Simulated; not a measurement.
All numbers below come from DFT PBE, scalar-relativistic, plane waves, PAW. Settings: cutoff 420 eV, Γ-centred meshes spaced at most about 0.3 Å⁻¹, and about 0.25 Å⁻¹ or finer for metals (2π included), Gaussian smearing. No spin polarisation in the final relaxations.

Each of these unrelaxed guesses is relaxed in cell and atoms within its symmetry. A guess keeps its type if space group and coordination stay and the shape of the cell changes little (axis ratios within about 15 %, angles within 6°); the volume may change.

1. Mo5W

Space group Cmmm (No. 65). a = 3.295 Å, b = 4.659 Å, c = 13.978 Å, α = 90.00°, β = 90.00°, γ = 90.00°
```json
{"atom": "Mo", "site": "4k", "symmetry": "mm2", "x": "0.0000", "y": "0.0000", "z": "0.8333"}
{"atom": "Mo", "site": "4l", "symmetry": "mm2", "x": "0.5000", "y": "0.0000", "z": "0.6667"}
{"atom": "Mo", "site": "2d", "symmetry": "mmm", "x": "0.0000", "y": "0.0000", "z": "0.5000"}
{"atom": "W", "site": "2b", "symmetry": "mmm", "x": "0.5000", "y": "0.0000", "z": "0.0000"}
```

2. ZnInO

Space group P4/nmm:1 (No. 129). a = 3.870 Å, b = 3.870 Å, c = 7.339 Å, α = 90.00°, β = 90.00°, γ = 90.00°
| atom | site | symmetry | x | y | z |
| --- | --- | --- | --- | --- | --- |
| Zn | 2a | -4m2 | 0.0000 | 0.0000 | 0.0000 |
| In | 2c | 4mm | 0.0000 | 0.5000 | 0.3481 |
| O | 2c | 4mm | 0.0000 | 0.5000 | 0.7586 |

3. MoS (collinear spin from parallel moments)

Space group P-6m2 (No. 187). a = 3.456 Å, b = 3.456 Å, c = 3.372 Å, α = 90.00°, β = 90.00°, γ = 120.00°
| atom | site | symmetry | x | y | z |
| --- | --- | --- | --- | --- | --- |
| Mo | 1f | -6m2 | 0.6667 | 0.3333 | 0.5000 |
| S | 1c | -6m2 | 0.3333 | 0.6667 | 0.0000 |

Task: Which keep their type?

Result: Guesses 1 and 3 keep their type.

```csv
guess,kept,start group,end group,V start (Å³/atom),V end,"b/a and c/a, end over start",nearest neighbours start,nearest neighbours end
1,yes,Cmmm,Cmmm,17.9,15.9,"1.00, 1.00","Mo 8, W 8","Mo 8, W 8"
2,no,P4/nmm,P4/nmm,18.3,19.7,"1.00, 1.00","In 9, O 9, Zn 8","In 4, O 4, Zn 4"
3,yes,P-6m2,P-6m2,17.4,14.6,"1.00, 1.05","Mo 6, S 6","Mo 6, S 6"
```

Neighbours count within 15 % of an atom's shortest distance; end groups are read at 0.02 Å (0.05 Å in metals).

No dispersion correction is applied, so the spacing and binding between layers, chains or molecules are poorly described (ZnInO P4/nmm). These runs have no spin–orbit coupling, which can matter for W. Cells relaxed within their symmetry can be saddle points.

Timing: 3 of the runs behind this (PBE cell relaxation; inputs of 2 to 6 atoms) took 89 s to 9.9 min of wall time each, on one thread of Intel Xeon at 2.5 GHz (Skylake/Cascade Lake). Launch command: `dft run input.yaml --threads 1 --pin off --max-ram 2560MiB --backend cpu --events-out ev --progress --plain --runs-dir out`. The hosts were shared, so the times are rough. The program was a development build.
